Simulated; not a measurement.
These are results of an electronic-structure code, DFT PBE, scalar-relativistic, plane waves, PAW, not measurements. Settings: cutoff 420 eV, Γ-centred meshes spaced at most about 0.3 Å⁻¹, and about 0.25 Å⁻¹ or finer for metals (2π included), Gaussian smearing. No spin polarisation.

All energies are static (0 K, no zero-point motion).

Question: Which of these relaxed structures of Sc2BSb3 is the lowest in energy?
1.

```cif
data_structure
_symmetry_space_group_name_H-M 'I4/mmm'
_symmetry_Int_Tables_number 139
_cell_length_a 5.3524
_cell_length_b 5.3524
_cell_length_c 11.5877
_cell_angle_alpha 90.000
_cell_angle_beta 90.000
_cell_angle_gamma 90.000
_cell_volume 331.96
loop_
_atom_site_label
_atom_site_type_symbol
_atom_site_symmetry_multiplicity
_atom_site_Wyckoff_symbol
_atom_site_fract_x
_atom_site_fract_y
_atom_site_fract_z
_atom_site_occupancy
Sc1 Sc 4 c 0.00000 0.50000 0.00000 1
B1 B 2 b 0.50000 0.50000 0.00000 1
Sb1 Sb 2 a 0.00000 0.00000 0.00000 1
Sb2 Sb 4 d 0.00000 0.50000 0.25000 1
```

2.

```cif
data_structure
_symmetry_space_group_name_H-M 'R3m:H'
_symmetry_Int_Tables_number 160
_cell_length_a 3.8859
_cell_length_b 3.8859
_cell_length_c 32.0399
_cell_angle_alpha 90.000
_cell_angle_beta 90.000
_cell_angle_gamma 120.000
_cell_volume 418.99
loop_
_atom_site_label
_atom_site_type_symbol
_atom_site_symmetry_multiplicity
_atom_site_Wyckoff_symbol
_atom_site_fract_x
_atom_site_fract_y
_atom_site_fract_z
_atom_site_occupancy
Sc1 Sc 3 a 0.00000 0.00000 0.33057 1
Sc2 Sc 3 a 0.33333 0.66667 0.21957 1
B1 B 3 a 0.66667 0.33333 0.12522 1
Sb1 Sb 3 a 0.66667 0.33333 0.27395 1
Sb2 Sb 3 a 0.66667 0.33333 0.05508 1
Sb3 Sb 3 a 0.00000 0.00000 0.15061 1
```

Answer: 2. The other, cell 1, lies 0.61 eV/atom higher. Forms: cell 2 R3m; cell 1 I4/mmm. Both come from invented guesses. The lowest form computed isn't among them: it has space group P3m1 (No. 156), 23.0 Å³/atom and lies 80 meV/atom below the best shown.

These runs have no spin–orbit coupling, which can matter for Sb. Cells relaxed within their symmetry can be saddle points. Some structure types and database cells were kept out of the candidates from the start, so a known form may be missing.
